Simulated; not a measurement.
Method: DFT PBE, scalar-relativistic, plane waves, PAW, and for the lanthanide a 4f-in-core norm-conserving potential. Settings: cutoff 690 eV, Γ-centred meshes spaced at most about 0.3 Å⁻¹ (2π included), Gaussian smearing. No spin polarisation.

Temperature and zero-point effects are left out.

Problem. Order these relaxed structures of TmInF4 by energy, lowest first, with the energy over the lowest of them.
1. Space group C2 (No. 5), monoclinic, a = 6.065 Å, b = 6.087 Å, c = 7.339 Å, β = 97.0°. Tm has 6 F at 2.13–2.16 Å; around In lie 2 F at 2.34 Å; F on its first site has 2 Tm at 2.14–2.16 Å; F on its second site has 1 Tm at 2.13 Å and 1 In at 2.34 Å.
2. Space group P4/mmm (No. 123), tetragonal, a = 3.802 Å, c = 6.666 Å. Tm has 8 F at 2.27 Å; In has 8 F at 2.82 Å (long against the sum of covalent radii); F has 2 Tm at 2.27 Å, 1 F at 2.49 Å, 4 F at 2.69 Å and 2 In at 2.82 Å.
3. Space group P4/mmm (No. 123), tetragonal, a = 4.241 Å, c = 7.068 Å. Around Tm lie 6 F at 2.12 Å; In has 8 F at 3.32 Å (long against the sum of covalent radii); F on a site of symmetry mmm is surrounded by 2 Tm at 2.12 Å; around F on a site of symmetry 4mm lie 1 Tm at 2.12 Å, 5 F at 2.83–3.00 Å and 4 In at 3.32 Å.

Solution. 1 (0 meV/atom), 2 (49 meV/atom), 3 (90 meV/atom). Counting F atoms around In and Tm (those within 1.25 times the shortest such distance or 1.15 times the sum of covalent radii, 1.27 where that leaves under three; a plus sign parts nearer from farther groups; the shortest distance is added where it exceeds 1.18 times the sum of covalent radii): cell 1 has Tm 6, In 2; cell 2 has Tm 8, In 8 from 2.8 Å; cell 3 has Tm 6, In 8+8 from 3.3 Å. All come from invented guesses.

No dispersion correction is applied, so the spacing and binding between layers, chains or molecules are poorly described (P4/mmm at 21.2 Å³/atom), and this can change margins and order among such cells. Cells relaxed within their symmetry can be saddle points. Some structure types and database cells were kept out of the candidates from the start, so a known form may be missing.

The lanthanide is trivalent by construction, without f bands, f moments or other valences.
